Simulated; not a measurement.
## A strain series on TlCl (rocksalt): epitaxial in the xy plane

TlCl (rocksalt), relaxed with r2SCAN in a plane-wave code, then strained (epitaxial in the xy plane; changes of length per length, axes as in the cell below) with the atoms relaxed again within the symmetry that is left. The symmetry is Fm-3m (No. 225, cubic); conventional cell a = 6.433 Å, 33.27 Å³ an atom. Around Tl lie 6 Cl at 3.22 Å; around Cl lie 6 Tl at 3.22 Å. The calculation is spin-unpolarised, and the structure need not be a phase that has been made.

```yaml
crystal:
  lattice:
    - [0.00000, 3.21636, 3.21636]
    - [3.21636, 0.00000, 3.21636]
    - [3.21636, 3.21636, 0.00000]
  atoms:
    - { symbol: Tl, position: [0.00000, 0.00000, 0.00000] }
    - { symbol: Cl, position: [0.50000, 0.50000, 0.50000] }
```

Gaps are the least over each mesh (PBE 8×8×8, r2SCAN 8×8×8, HSE06 6×6×6 when unstrained) and the special points, which keep their unstrained names; stress is the change from the unstrained cell, compression positive.

| strain (%) | free normal strain (%) | gap, PBE (eV) | gap, r2SCAN (eV) | gap, HSE06 (eV) | edges, HSE06 | in-plane stress, r2SCAN (GPa) | energy rise, r2SCAN (meV/atom) |
| --- | --- | --- | --- | --- | --- | --- | --- |
| -2.5 | +1.10 | 2.249 | 2.544 | 2.972 | L | +1.62 | 8.1 |
| -1.39 | +0.69 | 2.328 | 2.628 | 3.064 | L | +0.82 | 2.5 |
| 0.0 | 0.00 | 2.408 | 2.712 | 3.158 | L | 0.00 | 0.0 |
| +1.0 | -0.31 | 2.463 | 2.770 | 3.224 | L | -0.50 | 0.9 |

Between zero and the nearest strains the slope of the HSE06 gap against strain is +0.067 eV per percent for negative and +0.065 for positive strain.

Spin-orbit coupling is left out; in compounds of Pb, Bi, Tl or Hg it can lower a gap by up to about 1 eV, split its edges or invert the bands.

The meshes of the hybrids are coarse, so their gaps aren't converged to the digits shown.

Wall time of the runs with 2 atoms in the input: PBE single point (4 runs), 2.2 to 6 s each; r2SCAN single point (4 runs), 5 to 15 s each; HSE06 single point (4 runs), 77 s to 5.2 min each. They ran on 2 to 4 threads (processor not recorded). Launch command of the longest: `dft run input.yaml --threads 2 --pin off --max-ram 2211MiB --backend cpu --events-out ev --progress --plain --runs-dir out`. Each time covers all that its run computed. The program was a development build.
